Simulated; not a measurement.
AgBr built on the rocksalt prototype, relaxed with r2SCAN. The symmetry is Fm-3m (No. 225, cubic); conventional cell a = 5.785 Å, 24.21 Å³ an atom. Ag is surrounded by 6 Br at 2.89 Å; Br is surrounded by 6 Ag at 2.89 Å.

The axes x, y and z are those of this cell:
```
Ag Br
1.0
     0.00000    2.89273    2.89273
     2.89273    0.00000    2.89273
     2.89273    2.89273    0.00000
Ag Br
1 1
Direct
  0.00000 0.00000 0.00000
  0.50000 0.50000 0.50000
```

Unstrained: The PBE gap is indirect, 0.678 eV (L to Γ), below the direct gap of 2.529 eV at Γ. The r2SCAN gap is indirect, 1.293 eV (L to Γ), below the direct gap of 3.205 eV at Γ. HSE06 gives an indirect gap of 2.030 eV, from L to Γ; the least direct gap is 3.774 eV at Γ. Meshes: PBE 8×8×8, r2SCAN 8×8×8, HSE06 6×6×6. Strains are changes of length per length. After each strain the atoms were relaxed again with r2SCAN within the symmetry that the strain leaves, so tilts or polar shifts that break it weren't tested; points keep the names that they have in the unstrained zone. No spin polarisation and no zero-point or thermal motion.

Q: One strain changed the r2SCAN stress by xx -0.72, yy -0.72, zz -0.72, xy +0.36, xz +0.36, yz +0.36 GPa (compression positive) and the gap by -0.043 eV (PBE), -0.050 eV (r2SCAN), -0.053 eV (HSE06). Which kind of strain was it, and roughly how large?

A: Epitaxial +3.0 % in the plane normal to [111], free normal strain -4.37 %. The pattern of the stress gives the kind; the size needs the stiffness, so it is an estimate.

Q: One strain changed the r2SCAN stress by xx +0.72, yy +0.72, zz +0.03 GPa (compression positive) and the gap by -0.064 eV (PBE), -0.066 eV (r2SCAN), -0.073 eV (HSE06). Which kind of strain was it, and roughly how large?

A: Epitaxial -1.0 % in the xy plane, free normal strain +1.05 %. The pattern of the stress gives the kind; the size needs the stiffness, so it is an estimate.

Q: One strain changed the r2SCAN stress by xx -4.52, yy -4.52, zz -4.52 GPa (compression positive) and the gap by +0.081 eV (PBE), +0.043 eV (r2SCAN), +0.078 eV (HSE06). Which kind of strain was it, and roughly how large?

A: Isotropic +5.0 % on every length. The pattern of the stress gives the kind; the size needs the stiffness, so it is an estimate.

Q: Apply uniaxial +4.0 % along [111], other directions held. How far does the gap move, against the unstrained cell?

A: PBE: the gap goes from 0.678 to 0.668 eV (-0.010 eV); the L points, equivalent before, split by 27 meV, and the valence top lies at those like (0, 0, 1/2). r2SCAN: the gap goes from 1.293 to 1.271 eV (-0.022 eV); the L points, equivalent before, split by 28 meV, and the valence top lies at those like (0, 0, 1/2). HSE06: the gap goes from 2.030 to 2.021 eV (-0.009 eV); the L points, equivalent before, split by 19 meV, and the valence top lies at those like (0, 0, 1/2). The r2SCAN energy rises by 6.5 meV an atom.

The runs are scalar-relativistic, without spin-orbit coupling.

The meshes of the hybrids are coarse, so their gaps aren't converged to the digits shown.

Wall time of the runs with 2 atoms in the input: PBE single point (5 runs), 0.84 to 1.5 s each; r2SCAN single point (5 runs), 2 to 4 s each; HSE06 single point (5 runs), 42 to 53 s each. They ran on 2 threads of Arm Neoverse V2. Launch command: `dft run input.yaml --threads 2 --pin off --max-ram 2211MiB --backend cpu --events-out ev --progress --plain --runs-dir out`. Each time covers all that its run computed. The hosts were shared with other jobs. The program was a development build.
